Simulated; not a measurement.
Level of theory: DFT PBE, scalar-relativistic, plane waves, PAW. All cells share a 420 eV cutoff and Γ-centred k meshes spaced at most about 0.3 Å⁻¹ (about 0.25 or finer for metals, 2π included). No spin polarisation.

All energies are static (0 K, no zero-point motion).

Compare these two cells of Li3GeN2, each relaxed at this level.

A.

```xyz
12
Lattice="4.9327 0.0000 0.0000 0.0000 4.9327 0.0000 0.0000 0.0000 4.9327" Properties=species:S:1:pos:R:3 pbc="T T T"
Li    0.0000    2.4664    0.0000
Li    2.4664    0.0000    0.0000
Li    2.4664    2.4664    0.0000
Li    0.0000    2.4664    2.4664
Li    2.4664    0.0000    2.4664
Li    0.0000    0.0000    2.4664
Ge    0.0000    0.0000    0.0000
Ge    2.4664    2.4664    2.4664
N     1.2332    3.6995    3.6995
N     3.6995    1.2332    3.6995
N     3.6995    3.6995    1.2332
N     1.2332    1.2332    1.2332
```

B.

```xyz
6
Lattice="4.7715 -1.5179 0.0000 4.7715 1.5179 0.0000 -3.1431 0.0000 4.9145" Properties=species:S:1:pos:R:3 pbc="T T T"
Li    4.7737    0.0000    2.6270
Li   -2.5025    0.0000    4.7831
Li    4.7011    0.0000    4.8491
Ge    1.9715    0.0000    2.3599
N     0.7925    0.0000    3.8044
N     6.3206    0.0000    1.2346
```

Question: Which would you expect to be lower, and how large is the difference?

Answer: They are level within the accuracy (under 1 meV/atom apart). A has space group Pn-3m (No. 224), 10.0 Å³/atom and no gap on its mesh; B has space group Cm (No. 8), 11.9 Å³/atom and no gap. Counting N atoms around Ge and Li (those within 1.25 times the shortest such distance or 1.15 times the sum of covalent radii, 1.27 where that leaves under three; a slash parts the counts of unlike sites), A has Li 4, Ge 4 and B has Li 3/4, Ge 3. In A, Li is surrounded by 4 N at 2.14 Å, 2 Ge at 2.47 Å and 4 Li at 2.47 Å; Ge has 4 N at 2.14 Å and 6 Li at 2.47 Å; N has 2 Ge at 2.14 Å and 6 Li at 2.14 Å. In B, around Li on its first site lie 3 N at 2.08 Å, 1 Li at 2.22 Å and 2 Ge at 2.50 Å; Ge has 3 N at 1.86–1.94 Å and 2 Li at 2.50 Å; N on its first site is surrounded by 1 Ge at 1.86 Å, 4 Li at 2.03–2.08 Å and 2 Li at 2.33 Å; 3 more sites not described. Both come from invented guesses. The lowest form computed isn't among them: it has space group Cm (No. 8), 11.0 Å³/atom and lies 141 meV/atom below the best shown.

For metals, differences of a few meV/atom aren't resolved. In Cm an odd number of electrons in the primitive cell allows no gap without spin; a larger cell or a magnetic state could open one. Cells relaxed within their symmetry can be saddle points. Some structure types and database cells were kept out of the candidates from the start, so a known form may be missing.
